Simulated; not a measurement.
**Structure optimisation: titanium, beta-Sn type**

Theory: DFT, PBE, plane waves (420 eV) with PAW, scalar-relativistic.

k-point mesh 13×13×9, Fermi-Dirac smearing 0.05 eV, starting moments 1.00 ×2 μB. Cell and atoms relax.

Starting structure:

```
CELL_PARAMETERS angstrom
-2.57022 2.57022 1.40334
2.57022 -2.57022 1.40334
2.57022 2.57022 -1.40334
ATOMIC_POSITIONS crystal
Ti 0.00000 0.00000 0.00000
Ti 0.75000 0.25000 0.50000
```

Q: What cell does the relaxation end in?

A: P6_3/mmc with a = 2.937 Å, c = 4.656 Å (c/a = 1.585); 17.40 Å³ per atom against 18.54 at the start (-6.2 %).

The cell has left the beta-Sn structure type; it ends in P6_3/mmc.

Q: How much energy does the relaxation gain?

A: 450.0 meV per atom.

The k-point mesh keeps fewer symmetry operations than the starting structure has, so the cell can leave it.

Q: Which magnetic state does it end in?

A: non-magnetic.

Timing: a run of the PBE relaxation behind this (2 atoms in its input) took 5.5 min on 2 threads of Intel Xeon 6975P-C (Granite Rapids), with a peak memory of 0.73 GiB. The host was shared, and the program was a development build.
